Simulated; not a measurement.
Computed with DFT PBE, scalar-relativistic, plane waves, PAW. All cells share a 420 eV cutoff and Γ-centred k meshes spaced about 0.3 Å⁻¹ or finer (0.25 for metals, 2π included). No spin polarisation.

Relaxed structures of Cs3InO2, with energies over the first row. Coordination counts O atoms around Cs and In (those within 1.25 times the shortest such distance or 1.15 times the sum of covalent radii; a plus sign parts nearer from farther groups; a slash parts the counts of unlike sites).

```csv
#,form,sites,V (Å³/atom),coordination,ΔE (meV/atom)
1,Amm2,"Cs 2b, 4d; In 2b; O 2a, 2b",36.8,"Cs 2/1+2, In 2",0
2,P4mm,"Cs 1b, 2c; In 1a; O 1b, 1a",35.7,"Cs 1/2+2, In 1",35
3,C2/m,"Cs 2a, 4i; In 2d; O 4i",34.6,"Cs 3/4, In 2",58
4,Imm2,"Cs 2b, 4d; In 2a; O 2a, 2b",37.1,"Cs 1/1+1, In 1",88
5,I4/mmm,"Cs 4d, 2a; In 2b; O 4e",35.3,"Cs 2/4, In 2",99
```

A further structure, relaxed alike:

```
Cs In O
1.0
     3.64230    0.00000    0.00000
     0.00000    6.66184    0.00000
     0.00000    0.00000    8.48181
Cs In O
3 1 2
Direct
  0.50000 0.50000 0.84988
  0.50000 0.50000 0.37649
  0.50000 0.00000 0.64604
  0.50000 0.00000 0.08756
  0.00000 0.00000 0.93041
  0.00000 0.50000 0.60962
```

Problem. Where does it fall in the ranking, and at what energy?

Solution. It falls between rows 1 and 2, 9 meV/atom above row 1, with space group Pmm2 (No. 25) and 34.3 Å³/atom. Counting O atoms around Cs and In, this cell has Cs 2, In 2 and row 1 has Cs 2/1+2, In 2. Around Cs on its first site lie 2 O at 2.73 Å, 4 Cs at 3.64–3.75 Å, 4 O at 3.86 Å, 2 In at 3.89 Å, 1 Cs at 4.02 Å, 1 Cs at 4.47 Å, 6 Cs at 5.23–5.42 Å and 4 In at 5.33 Å; around Cs on its second site lie 2 O at 2.69 Å, 2 Cs at 3.64 Å, 3 Cs at 4.02–4.04 Å, 2 In at 4.14 Å and 1 Cs at 4.47 Å; around In lie 2 O at 2.26 Å, 2 In at 3.64 Å, 3 Cs at 3.74–3.89 Å and 2 Cs at 4.14 Å; O on its first site is surrounded by 2 In at 2.26 Å and 2 Cs at 3.02 Å; 2 more sites not described.

The k mesh leaves some 4 meV/atom of noise in the energy of each metallic cell. A magnetic state wasn't ruled out in cells without spin, among them I4/mmm. Trial moments fell under 0.15 μB along the way in C2/m and I4/mmm; another start might hold them. Row 1 has imaginary phonons (to 26i cm⁻¹), so it is a saddle point at this level. Other cells relaxed within their symmetry can be saddle points.

Wall times, where recorded: PBE single point (4 runs, 6 atoms), 33 to 86 s each on one thread; PBE cell relaxation (6 runs, 6 atoms), 68 s to 13 min each on one thread; PBE phonon run, 11 min on 3 threads. They ran on AMD EPYC 7R43 (Zen 3). Launch command of the longest: `dft run input.yaml --threads 1 --pin off --max-ram 2560MiB --backend cpu --events-out ev --progress --plain --runs-dir out`. The times give a sense of scale, and aren't a controlled comparison. The hosts were shared, and the program was a development build.
